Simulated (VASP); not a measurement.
# CeN (Fm-3m) in VASP: a series of runs

One crystal, CeN, is run at these levels: PBE+U; tasks: single point.

Program: VASP 6.6.1. These are calculated values, not measurements. Logs are shortened: lines on timing, memory, paths and dates and some standing lists are left out, and cuts for length are marked.

**1. The structure**

Symmetry: Fm-3m, No. 225, cubic system. The conventional cell has a = 5.011 Å, b = 5.011 Å, c = 5.011 Å, α = 90.00°, β = 90.00°, γ = 90.00°. Around Ce (site symmetry m-3m) lie 6 N at 2.51 Å. Around N (site symmetry m-3m) lie 6 Ce at 2.51 Å.

The cell was built by a generator and isn't the measured one.

**2. Single point, PBE+U, collinear spin, typed start**

File INCAR:

```
PREC = Accurate ; ENCUT = 520
EDIFF = 1E-6 ; ISMEAR = 0
SIGMA = 0.05 ; LREAL = False
LASPH = True ; NELM = 150
ALGO = Fast ; ISIF = 2
LWAVE = False ; LCHARG = False
ISPIN = 2 ; MAGMOM = 1 -1 0 0
LORBIT = 11 ; LMAXMIX = 6
LDAU = True ; LDAUTYPE = 1
LDAUL = 3 -1 ; LDAUU = 4 0
LDAUJ = 0.9 0 ; LDAUPRINT = 1
GGA = PE ; NBANDS = 29
```

File KPOINTS:

```
regular mesh
0
Gamma
  7 7 7
```

File POSCAR:

```
CeN
1.0
    0.0000000000      2.5055025500      2.5055025500
    5.0110051000      2.5055025500      2.5055025500
    5.0110051000      5.0110051000      0.0000000000
Ce N
2 2
Direct
    0.5000000000      0.5000000000      0.0000000000
    0.5000000000      0.5000000000      0.5000000000
    0.0000000000      0.0000000000      0.0000000000
    0.0000000000      0.0000000000      0.5000000000
```

Potentials or basis: VASP PAW PBE potentials, release 64 (Ce, N).

Launch:

```console
> cat potpaw_PBE.64/Ce/POTCAR potpaw_PBE.64/N/POTCAR > POTCAR
> mpirun -np 1 vasp_std > vasp.out
```

OUTCAR:

```text
PREC = Accurate
   ENCUT = 520
   EDIFF = 1E-6
   ISMEAR = 0
   LREAL = False
   LASPH = True
   NELM = 150
   ISIF = 2
   ISPIN = 2
   LORBIT = 11
   GGA = PE

 ion  position               nearest neighbor table
   1  0.500  0.500  0.000-
   2  0.500  0.500  0.500-
   3  0.000  0.000  0.000-
   4  0.000  0.000  0.500-

  LATTYP: Found a simple tetragonal cell.
 ALAT       =     3.5433156868
 C/A-ratio  =     1.4142135624

  Lattice vectors:

 A1 = (   0.0000000000,  -2.5055025500,   2.5055025500)
 A2 = (   0.0000000000,  -2.5055025500,  -2.5055025500)
 A3 = (   5.0110051000,   0.0000000000,   0.0000000000)

Analysis of symmetry for initial positions (statically):
=====================================================================
 Subroutine PRICEL returns following result:

  LATTYP: Found a face centered cubic cell.
 ALAT       =     5.0110051000
[... 12 lines left out ...]
 Subroutine GETGRP returns: Found 16 space group operations
 (whereof 16 operations were pure point group operations)
 out of a pool of 16 trial point group operations.

The static configuration has the point symmetry D_4h.

Analysis of symmetry for dynamics (positions and initial velocities):
=====================================================================
 Subroutine PRICEL returns following result:

  LATTYP: Found a face centered cubic cell.
 ALAT       =     5.0110051000
[... 12 lines left out ...]
 Subroutine GETGRP returns: Found 16 space group operations
 (whereof 16 operations were pure point group operations)
 out of a pool of 16 trial point group operations.

The dynamic configuration has the point symmetry D_4h.

Analysis of structural, dynamic, and magnetic symmetry:
=====================================================================
 Subroutine PRICEL returns following result:

  LATTYP: Found a face centered cubic cell.
 ALAT       =     5.0110051000
[... 12 lines left out ...]
 Subroutine GETGRP returns: Found 16 space group operations
 (whereof 16 operations were pure point group operations)
 out of a pool of 16 trial point group operations.

The overall configuration has the point symmetry D_4h.

 Subroutine INISYM returns: Found 16 space group operations
 (whereof 16 operations are pure point group operations),
 and found     2 'primitive' translations

----------------------------------------------------------------------------------------

                                     Primitive cell

  volume of cell :      31.4568

  direct lattice vectors                    reciprocal lattice vectors
    -2.505502550  2.505502550 -0.000000000    -0.199560763  0.199560763 -0.199560763
    -2.505502550  0.000000000  2.505502550    -0.199560763 -0.199560763  0.199560763
     0.000000000  2.505502550  2.505502550     0.199560763  0.199560763  0.199560763

  length of vectors
[... 167 lines left out ...]

atom =   2  type =  1  l = 3

 onsite density matrix

spin component  1

  0.0511  0.0000  0.0222  0.0000 -0.0000 -0.0000  0.0000
  0.0000  0.1243 -0.0000 -0.0000  0.0000  0.0000  0.0000
  0.0222 -0.0000  0.0380  0.0000 -0.0000  0.0000  0.0000
  0.0000 -0.0000  0.0000  0.0677 -0.0000 -0.0008 -0.0000
 -0.0000  0.0000 -0.0000 -0.0000  0.0396 -0.0000 -0.0223
 -0.0000  0.0000  0.0000 -0.0008 -0.0000  0.0214 -0.0000
  0.0000  0.0000  0.0000 -0.0000 -0.0223 -0.0000  0.0511

spin component  2

  0.0509  0.0000  0.0221  0.0000 -0.0000 -0.0000  0.0000
  0.0000  0.1281 -0.0000 -0.0000  0.0000  0.0000  0.0000
  0.0221 -0.0000  0.0380  0.0000 -0.0000  0.0000  0.0000
  0.0000 -0.0000  0.0000  0.0675 -0.0000 -0.0007 -0.0000
 -0.0000  0.0000 -0.0000 -0.0000  0.0398 -0.0000 -0.0226
 -0.0000  0.0000  0.0000 -0.0007 -0.0000  0.0214 -0.0000
  0.0000  0.0000  0.0000 -0.0000 -0.0226 -0.0000  0.0514

 occupancies and eigenvectors

  o =  0.0214  v =  0.0000  0.0000  0.0000  0.0000  0.0000  0.0000  0.0000  0.5999 -0.0000 -0.8001  0.0000  0.0000  0.0001  0.0000      0.0000  0.0000  0.0000  0.0000  0.0000  0.0000  0.0000  0.0000  0.0000  0.0000  0.0000  0.0000  0.0000  0.0000
  o =  0.0214  v =  0.0000  0.0000  0.0000  0.0000  0.0000  0.0000  0.0000 -0.0001 -0.0000  0.0001  0.0157  0.0000  0.9999  0.0000      0.0000  0.0000  0.0000  0.0000  0.0000  0.0000  0.0000  0.0000  0.0000  0.0000  0.0000  0.0000  0.0000  0.0000
  o =  0.0214  v =  0.5984 -0.0000 -0.8012  0.0000  0.0000  0.0001  0.0000  0.0000  0.0000  0.0000  0.0000  0.0000  0.0000  0.0000      0.0000  0.0000  0.0000  0.0000  0.0000  0.0000  0.0000  0.0000  0.0000  0.0000  0.0000  0.0000  0.0000  0.0000
  o =  0.0214  v = -0.0001  0.0000  0.0001  0.0176 -0.0000  0.9998 -0.0000  0.0000  0.0000  0.0000  0.0000  0.0000  0.0000  0.0000      0.0000  0.0000  0.0000  0.0000  0.0000  0.0000  0.0000  0.0000  0.0000  0.0000  0.0000  0.0000  0.0000  0.0000
  o =  0.0223  v = -0.0000  0.0000  0.0000 -0.0000  0.7906  0.0000  0.6124  0.0000  0.0000  0.0000  0.0000  0.0000  0.0000  0.0000      0.0000  0.0000  0.0000  0.0000  0.0000  0.0000  0.0000  0.0000  0.0000  0.0000  0.0000  0.0000  0.0000  0.0000
  o =  0.0223  v =  0.0000  0.0000  0.0000  0.0000  0.0000  0.0000  0.0000 -0.0000 -0.0000  0.0000 -0.0000  0.7906 -0.0000  0.6124      0.0000  0.0000  0.0000  0.0000  0.0000  0.0000  0.0000  0.0000  0.0000  0.0000  0.0000  0.0000  0.0000  0.0000
  o =  0.0675  v =  0.0000  0.0000  0.0000  0.0000  0.0000  0.0000  0.0000  0.8001  0.0000  0.5999 -0.0002  0.0000  0.0000 -0.0000      0.0000  0.0000  0.0000  0.0000  0.0000  0.0000  0.0000  0.0000  0.0000  0.0000  0.0000  0.0000  0.0000  0.0000
  o =  0.0675  v =  0.0000  0.0000  0.0000  0.0000  0.0000  0.0000  0.0000  0.0001 -0.0000  0.0001  0.9999 -0.0000 -0.0157  0.0000      0.0000  0.0000  0.0000  0.0000  0.0000  0.0000  0.0000  0.0000  0.0000  0.0000  0.0000  0.0000  0.0000  0.0000
  o =  0.0677  v = -0.0002 -0.0000 -0.0001  0.9998 -0.0000 -0.0176  0.0000  0.0000  0.0000  0.0000  0.0000  0.0000  0.0000  0.0000      0.0000  0.0000  0.0000  0.0000  0.0000  0.0000  0.0000  0.0000  0.0000  0.0000  0.0000  0.0000  0.0000  0.0000
  o =  0.0677  v =  0.8012  0.0000  0.5984  0.0002  0.0000 -0.0000 -0.0000  0.0000  0.0000  0.0000  0.0000  0.0000  0.0000  0.0000      0.0000  0.0000  0.0000  0.0000  0.0000  0.0000  0.0000  0.0000  0.0000  0.0000  0.0000  0.0000  0.0000  0.0000
  o =  0.0683  v =  0.0000 -0.0000  0.0000 -0.0000 -0.6124  0.0000  0.7906  0.0000  0.0000  0.0000  0.0000  0.0000  0.0000  0.0000      0.0000  0.0000  0.0000  0.0000  0.0000  0.0000  0.0000  0.0000  0.0000  0.0000  0.0000  0.0000  0.0000  0.0000
  o =  0.0689  v =  0.0000  0.0000  0.0000  0.0000  0.0000  0.0000  0.0000  0.0000 -0.0000  0.0000 -0.0000 -0.6124 -0.0000  0.7906      0.0000  0.0000  0.0000  0.0000  0.0000  0.0000  0.0000  0.0000  0.0000  0.0000  0.0000  0.0000  0.0000  0.0000
  o =  0.1243  v = -0.0000  1.0000 -0.0000  0.0000  0.0000  0.0000 -0.0000  0.0000  0.0000  0.0000  0.0000  0.0000  0.0000  0.0000      0.0000  0.0000  0.0000  0.0000  0.0000  0.0000  0.0000  0.0000  0.0000  0.0000  0.0000  0.0000  0.0000  0.0000
  o =  0.1281  v =  0.0000  0.0000  0.0000  0.0000  0.0000  0.0000  0.0000 -0.0000  1.0000 -0.0000  0.0000 -0.0000  0.0000  0.0000      0.0000  0.0000  0.0000  0.0000  0.0000  0.0000  0.0000  0.0000  0.0000  0.0000  0.0000  0.0000  0.0000  0.0000

 number of electron      33.9999998 magnetization      -0.0000000

 Free energy of the ion-electron system (eV)
  ---------------------------------------------------
  ext. energy  EPLUGINS =         0.00000000
  ---------------------------------------------------
  free energy    TOTEN  =       -32.04206485 eV

  energy without entropy =      -32.03760802  energy(sigma->0) =      -32.03983643

 E-fermi :   9.2689     XC(G=0): -11.7941

 val. band max:        9.2526175594   @ k =   0.2857   0.0000   0.0000
 cond. band min:       9.2691645529   @ k =   0.0000   0.0000   0.4286
 fundamental gap:      0.0165469935
 Fermi energy:         9.2688988242

 spin component 1

 k-point     1 :       0.0000    0.0000    0.0000
  band No.  band energies     occupation
      1     -25.8802      1.00000
      2     -25.4724      1.00000
      3      -9.3692      1.00000
      4      -8.2885      1.00000
      5      -8.2885      1.00000
      6      -7.5795      1.00000
[... 1529 lines left out ...]
     28      12.4387      0.00000
     29      13.9173      0.00000

 [... further k-points ...]

------------------------ aborting loop because EDIFF is reached ----------------------------------------

  FORCE on cell =-STRESS in cart. coord.  units (eV):
  Direction    XX          YY          ZZ          XY          YZ          ZX
  --------------------------------------------------------------------------------------
  -------------------------------------------------------------------------------------
  Total        1.8284491      1.7501823      1.7501823      0.0000000     -0.0000000     -0.0000000
  in kB       46.5638550     44.5706885     44.5706885      0.0000000     -0.0000000     -0.0000000
  external PRESSURE =      45.2350773 kB  Pullay stress =       0.0000000 kB

 VOLUME and BASIS-vectors are now :
 -----------------------------------------------------------------------------
  energy-cutoff  :      520.00
  volume of cell :       62.91
      direct lattice vectors                 reciprocal lattice vectors
     0.000000000  2.505502550  2.505502550    -0.199560763  0.199560763  0.199560763
     5.011005100  2.505502550  2.505502550     0.199560763 -0.199560763  0.199560763
     5.011005100  5.011005100  0.000000000     0.000000000  0.199560763 -0.199560763

 POSITION                                       TOTAL-FORCE (eV/Angst)
 -----------------------------------------------------------------------------------
      2.50550      2.50550      2.50550        -0.000000     -0.000000      0.000000
      5.01101      5.01101      2.50550        -0.000000      0.000000     -0.000000
      0.00000      0.00000      0.00000        -0.000000     -0.000000      0.000000
      2.50550      2.50550      0.00000         0.000000     -0.000000      0.000000
 -----------------------------------------------------------------------------------
    total drift:                                0.000000      0.000000      0.000000

  FREE ENERGIE OF THE ION-ELECTRON SYSTEM (eV)
  ---------------------------------------------------
  free  energy   TOTEN  =       -32.0420648533 eV

  energy  without entropy=      -32.0376080154  energy(sigma->0) =      -32.03983643

 total charge

# of ion       s       p       d       f       tot
--------------------------------------------------
    1        2.025   5.768   1.086   0.785   9.664
    2        2.025   5.768   1.086   0.785   9.664
    3        1.268   2.376   0.000   0.000   3.644
    4        1.268   2.376   0.000   0.000   3.644
--------------------------------------------------
tot          6.585  16.288   2.172   1.570  26.615

 magnetization (x)

# of ion       s       p       d       f       tot
--------------------------------------------------
    1       -0.000  -0.000   0.000   0.008   0.008
    2        0.000   0.000  -0.000  -0.008  -0.008
    3        0.000   0.000   0.000   0.000   0.000
    4       -0.000  -0.000   0.000   0.000  -0.000
--------------------------------------------------
tot          0.000   0.000   0.000   0.000   0.000
```

It took 29 min on 1 thread of Intel Xeon Platinum 8259CL at 2.50GHz (Skylake/Cascade Lake), shared host; peak memory 0.38 GiB.

Results:

```
Free energy                                           : -32.0421 eV
Pressure                                              : 4.5 GPa
Band gap on the k mesh                                : none (metal or under the smearing width)
Net moment                                            : 0.00 μB per cell
Valence electrons inside the program's atomic spheres : Ce 9.66; N 3.64
```

Stress tensor (GPa, compression positive):
```
4.66 0.00 0.00
0.00 4.46 0.00
0.00 0.00 4.46
```

Levels at points of the mesh, in eV from the Fermi level:
Spin up:
```
           k point  band 14  band 15  band 16  band 17  band 18  band 19  band 20  band 21
(0.00, 0.00, 0.00)    -1.77    -1.69    -1.69    -1.18     0.00     0.67     0.79     1.40
```
Spin down:
```
           k point  band 14  band 15  band 16  band 17  band 18  band 19  band 20  band 21
(0.00, 0.00, 0.00)    -1.77    -1.69    -1.69    -1.18     0.00     0.67     0.79     1.25
```

Eigenvalues of the final occupation matrices:
| site | spin | trace | eigenvalues |
| --- | --- | --- | --- |
| site 1 f | 1 | 0.40 | 0.02 0.02 0.02 0.07 0.07 0.07 0.13 |
| site 1 f | 2 | 0.39 | 0.02 0.02 0.02 0.07 0.07 0.07 0.12 |
| site 2 f | 1 | 0.39 | 0.02 0.02 0.02 0.07 0.07 0.07 0.12 |
| site 2 f | 2 | 0.40 | 0.02 0.02 0.02 0.07 0.07 0.07 0.13 |

Caveat: the magnetic or orbital state may not be the lowest; spin-orbit coupling is left out, which moves the levels of the heavy elements. The state reached can hang on the start; a lower one may exist.

(Continued in part 2 of 2.)
